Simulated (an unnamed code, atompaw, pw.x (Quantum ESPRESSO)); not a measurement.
## From atom to crystal: PAW (atompaw) potential for lithium

| Quantity | Value |
| --- | --- |
| Element | lithium (Li) |
| Generator | atompaw 4.2.0.5 |
| Type | PAW |
| Functional | PBE |
| Relativity | scalar-relativistic |
| Frozen core | none |
| Valence charge | 3 |
| Reference configuration | 1s2 2s1 2p0 |
| Partial waves | 1s (bound); 2s (bound); 2p (bound, empty); 2p channel at 0.75 Ry; 3d channel at 0.5 Ry; 3d channel at 1.4 Ry |
| Local potential | troulliermartins scheme with l = 3 at 0.5 Ry, radius 2.70 bohr |
| Core correction | none |
| Augmentation charge | besselshape compensation charge, radius 2.60 bohr; PAW radius 3.00 bohr; waves and projectors: bloechl |

Crystal test: diamond Li in pw.x 7.5, no spin, 8³ k-points, Fermi–Dirac smearing 0.01 Ry, cutoffs 40/400 Ry. The reference is all-electron LAPW (unnamed code) with the same functional, mesh and smearing; V0 and B0 come from Birch–Murnaghan fits to the pressures at five volumes. Errors are pseudo minus all-electron; Δ is the rms difference of the E(V) curves that follow from these fits, minima aligned, over ±6 % about the mean V0. Mesh and smearing are coarse, so the numbers serve the comparison and aren't converged zero-temperature values; the lattice is a test structure that the element need not adopt.

All-electron: a0 = 5.932 Å (V0 = 26.09 Å³/atom), B0 = 5.4 GPa.

How far does the potential miss the all-electron equation of state?

mean pressure error (GPa): -0.04; a0 (Å): 5.916; a0 error (%): -0.27; B0 error (%): -19.9; Δ (meV/atom): 0.3. The largest radius (3.00 bohr) exceeds half the bond length (2.43 bohr), so the spheres overlap, which is one possible source of error among others. This is a poor potential for the solid.

```
V (Å³/atom)  P all-electron (GPa)  P pseudo (GPa)
     24.857                  0.28            0.17
     25.511                  0.12            0.06
     26.165                 -0.02           -0.05
     26.819                 -0.14           -0.15
     27.473                 -0.26           -0.26
```

At the middle volume, how do free energy and pressure move when the wave cutoff is lowered (ecutrho held at 400 Ry)?

| cutoff (Ry) | shift of F (meV/atom) | shift of P (GPa) |
| --- | --- | --- |
| 18 | +17.6 | -0.27 |
| 24 | +4.1 | -0.03 |
| 32 | +0.7 | -0.01 |

The run at the middle volume (29 k-points, 7 iterations) took about 13 s on one core of a shared host (Intel(R) Xeon(R) 6975P-C, 192 threads, 1512 GiB, load 66).
